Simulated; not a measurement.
The elements of this relaxed trial crystal are hidden behind letters.

```
lattice vectors (Å)
   3.4074    0.0000    0.0000
   0.0000    4.7799    0.0000
   0.0000    0.0000    6.8304
fractional positions
X 0.5000 0.5000 0.2527
X 0.0000 0.0000 0.5000
X 0.5000 0.5000 0.7473
Z 0.0000 0.0000 0.0000
Q 0.0000 0.5000 0.0000
Q 0.5000 0.0000 0.2615
Q 0.0000 0.5000 0.5000
Q 0.5000 0.0000 0.7385
```

These are results of DFT PBE, scalar-relativistic, plane waves, PAW, not measurements. Settings of the last relaxation (8-atom cell): 420 eV, 12×8×6 k points, Gaussian smearing of 0.10 eV, no spin polarisation.

| Item | Value |
| --- | --- |
| Space group | Pmmm (No. 47) |
| Conventional cell | a = 3.407 Å, b = 4.780 Å, c = 6.830 Å |
| Volume per atom | 13.91 Å³ |
| Density | 8.98 g/cm³ |
| Formation energy | −0.78 eV/atom |
| Gap on the 12×8×6 mesh of the 8-atom cell | 0 eV (a metal) |

Energies are uncorrected and count from the elements' standard states at the same level.

Question: X is a d-block element of period 5, Z is a d-block element of period 6 and Q is a p-block element of period 2. Which elements are they?

Answer: X = Cd, Z = Hg, Q = O, so the formula is Cd3HgO4. Density times volume gives a mean mass of 8.98 × 13.91/1.6605 = 75.2 u per atom, and this set has 75.2 u. Among the elements that the hints allow, noble gases aside, only these give it. Around Cd on a site of symmetry mm2 lie 6 O at 2.39–2.43 Å; Hg is surrounded by 6 O at 2.39–2.47 Å; around O on a site of symmetry mmm lie 2 Hg at 2.39 Å and 4 Cd at 2.43 Å; 3 more sites not described.

These runs have no spin–orbit coupling, which can matter for Hg. A structure relaxed within its symmetry needn't be a true minimum.

Wall times with 8 atoms in the input, where recorded: PBE single point, 1.6 s; PBE cell relaxation, 8.2 s. They ran on 4 threads of AMD EPYC 9R45 (Zen 5). Launch command: `dft run input.yaml --threads 4 --pin off --max-ram 8192MiB --backend cpu --events-out ev --progress --plain --runs-dir out`. This isn't a like-for-like benchmark. The hosts were shared with other jobs. The program was a development build.
